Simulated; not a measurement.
# Calculated with an electronic-structure code: LaMnO3, relaxation

The command:

```bash
dft run input.yaml --threads 2 --pin off --max-ram 4096MiB --backend cpu --events-out ev --progress --plain --runs-dir out
```

input.yaml:

```yaml
crystal:
  lattice:
    - [2.775377, 1.602363, 4.467788]
    - [-2.775377, 1.602363, 4.467788]
    - [0.0, -3.204735, 4.467788]
  atoms:
    - { symbol: Mn, position: [0.0, 0.0, 0.0], spin: 4.5 }
    - { symbol: Mn, position: [0.5, 0.5, 0.5], spin: 4.5 }
    - { symbol: O, position: [0.7435, 0.7565, 0.25] }
    - { symbol: O, position: [0.25, 0.7435, 0.7565] }
    - { symbol: O, position: [0.7565, 0.25, 0.7435] }
    - { symbol: O, position: [0.2565, 0.2435, 0.75] }
    - { symbol: O, position: [0.75, 0.2565, 0.2435] }
    - { symbol: O, position: [0.2435, 0.75, 0.2565] }
    - { symbol: La, position: [0.25, 0.25, 0.25] }
    - { symbol: La, position: [0.75, 0.75, 0.75] }
kpoints:
  mp_grid: { grid: [4, 4, 4], shift: [0, 0, 0] }
magnetization:
  spin_polarized: true
scf:
  occupations: { method: fermi_dirac }
  lower_state_search: "off"
hamiltonian:
  pseudopotentials: { kind: paw }
  xc: pbe
basis:
  ecutwfc: 420
  fft_grid_basis: typed
relax:
  max_steps: 60
  cell: { p_target: 0.0 }
  f_tol: 0.03
output:
  forces: true
  stress: true
  eigenvalues: true
  bader: true
  populations: true
  elf: true
  write_potential: true
  volumetric_format: npy
  dos:
    e_range: [-12, 8]
    de: 0.05
    projected: { site_lists: { La: [La], Mn: [Mn], O: [O] } }
  write_density: true
checkpoint:
  read: saved_state
```

Origin of the cell: a known structure type with other elements, at an estimated volume, so it need not be a known compound.

The smearing width isn't typed, so it takes its default of 0.1 eV.

The saved state is a converged single point of the same cell, with its larger moments on Mn1 up, Mn2 up.

Steps («new basis» is an SCF on plane waves selected anew at the same cell):

```csv
step,ΔF (meV/atom),max force component (eV/Å),P (GPa),volume (Å³),SCF iterations,step was
1,0.0,0.073,-0.72,119.21,12,accepted
2,-1.7,0.099,-0.05,118.76,6,accepted
3,-3.4,0.142,0.45,118.47,6,accepted
4,-7.5,0.199,0.68,118.42,6,accepted
5,-32.2,0.141,1.58,118.99,9,accepted
6,-9.3,0.710,-1.56,124.90,8,rejected
7,-36.0,0.024,0.49,120.64,14,accepted
8,-35.9,0.006,-0.04,121.23,6,accepted
9,-35.9,0.001,0.03,121.20,6,accepted
10,-36.8,0.001,0.13,121.20,7,new basis
11,-36.8,0.000,0.00,121.31,6,accepted
12,-36.8,0.000,0.01,121.31,6,new basis
```

The starting structure.

Space group R-3c (No. 167); the run's cell has a = 5.498 Å, b = 5.498 Å, c = 5.498 Å, α = 60.63°, β = 60.63°, γ = 60.63°. Shortest distances: Mn–O 1.95 Å, La–O 2.74 Å, O–O 2.75 Å, La–Mn 3.35 Å.

After:

Space group R-3c (No. 167); the run's cell has a = 5.518 Å, b = 5.518 Å, c = 5.518 Å, α = 60.95°, β = 60.95°, γ = 60.95°. Shortest distances: Mn–O 2.00 Å, La–O 2.43 Å, O–O 2.78 Å, La–Mn 3.35 Å.

```xyz
10
Lattice="2.7982 1.6155 4.4726 -2.7982 1.6155 4.4726 0.0000 -3.2310 4.4726" Properties=species:S:1:pos:R:3 pbc="T T T"
Mn    0.0000    0.0000    0.0000
Mn    0.0000    0.0000    6.7089
O    -0.3683    1.6155    7.8271
O    -1.2149   -1.1268    7.8271
O     1.5832   -0.4888    7.8271
O     0.3683   -1.6155    5.5908
O     1.2149    1.1267    5.5908
O    -1.5832    0.4888    5.5908
La    0.0000    0.0000    3.3545
La    0.0000    0.0000   10.0634
```

```yaml
Free_energy_lowered_by: 36.8 meV/atom
Volume_change: 1.76 %
Final_pressure: 0.01 GPa
Relaxation_steps_listed: 12
Site_moments_at_the_end_small_spheres_which_read_low: Mn1 +3.2, Mn2 +3.2 μB
Total_moment: 7.79 μB
```

Caveats: no spin-orbit coupling, though heavy elements are present; the k mesh is coarse if the cell is a metal; the relaxation held the start's symmetry, so the end may be a saddle point.

It ran for 150 s of wall time on 2 CPU thread(s) of a shared host, from a saved density.
